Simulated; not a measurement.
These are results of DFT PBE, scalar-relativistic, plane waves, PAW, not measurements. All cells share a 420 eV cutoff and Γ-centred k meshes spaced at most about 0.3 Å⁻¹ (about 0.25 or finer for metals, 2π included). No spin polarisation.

Each guess is relaxed in cell and atoms at zero pressure, on a coarse mesh first where it starts far from rest and then on a converged one. The steps can't lower the symmetry of the start, but it can rise. Energies are static (0 K, no zero-point motion).

Two unrelaxed guesses for Na₂Yb₃P:

A.

```yaml
crystal:
  lattice:
    - [4.31684, 0.00000, 0.00000]
    - [0.00000, 4.31684, 0.00000]
    - [0.00000, 0.00000, 7.67706]
  atoms:
    - { symbol: Na, position: [0.50000, 0.50000, 0.88159] }
    - { symbol: Na, position: [0.00000, 0.00000, 0.88945] }
    - { symbol: Yb, position: [0.50000, 0.00000, 0.07974] }
    - { symbol: Yb, position: [0.00000, 0.50000, 0.07974] }
    - { symbol: Yb, position: [0.00000, 0.00000, 0.24191] }
    - { symbol: P, position: [0.00000, 0.00000, 0.56634] }
```

B.

```yaml
crystal:
  lattice:
    - [6.43694, 0.00000, 0.00000]
    - [-3.21847, 5.57456, 0.00000]
    - [0.00000, 0.00000, 3.53357]
  atoms:
    - { symbol: Na, position: [0.33333, 0.66667, 0.00000] }
    - { symbol: Na, position: [0.66667, 0.33333, 0.00000] }
    - { symbol: Yb, position: [0.50000, 0.00000, 0.50000] }
    - { symbol: Yb, position: [0.50000, 0.50000, 0.50000] }
    - { symbol: Yb, position: [0.00000, 0.50000, 0.50000] }
    - { symbol: P, position: [0.00000, 0.00000, 0.00000] }
```

Problem. Do they relax into the same structure? If not, which is lower?

Solution. No. A ends lower, by 0.39 eV/atom. A: P4mm at 23.8 Å³/atom → P4mm at 39.4 Å³/atom; B: P6/mmm at 21.1 Å³/atom → P6/mmm at 35.9 Å³/atom. Counting Na or Yb atoms around P (for each partner element, those within 1.25 times its shortest distance or 1.15 times the sum of covalent radii, where it is the nearest in units of that sum or under 1.3; a plus sign parts groups by distance over the sum of covalent radii; the shortest distance is added where it exceeds 1.18 times the sum of covalent radii), the end of A has P 2+4 and the end of B has P 6 from 3.8 Å. End of A. Conventional cell: a = 4.525 Å, c = 11.552 Å. Around Na on its first site lie 4 P at 3.20 Å; around Yb on a site of symmetry 2mm lie 4 Yb at 3.20 Å and 2 Yb at 3.80 Å; P is surrounded by 1 Yb at 2.61 Å, 1 Na at 2.71 Å and 4 Na at 3.20 Å; 2 more sites not described. End of B. Conventional cell: a = 6.592 Å, c = 5.729 Å. Na has 6 Yb at 3.44 Å, 3 Na at 3.81 Å and 3 P at 3.81 Å; Yb has 4 Yb at 3.30 Å, 4 Na at 3.44 Å and 4 P at 4.37 Å; P is surrounded by 6 Na at 3.81 Å and 12 Yb at 4.37 Å.

Ends held by symmetry can be saddle points. Neither end is the lowest form computed: that has space group P4/mmm (No. 123) and lies 0.52 eV/atom below the better end. Even the lowest of the cells shown lies +0.23 eV/atom against the elements. The 4f shell of Yb is treated without a Hubbard U.

Some structure types and database cells were kept out of the candidates from the start, so a known form may be missing.
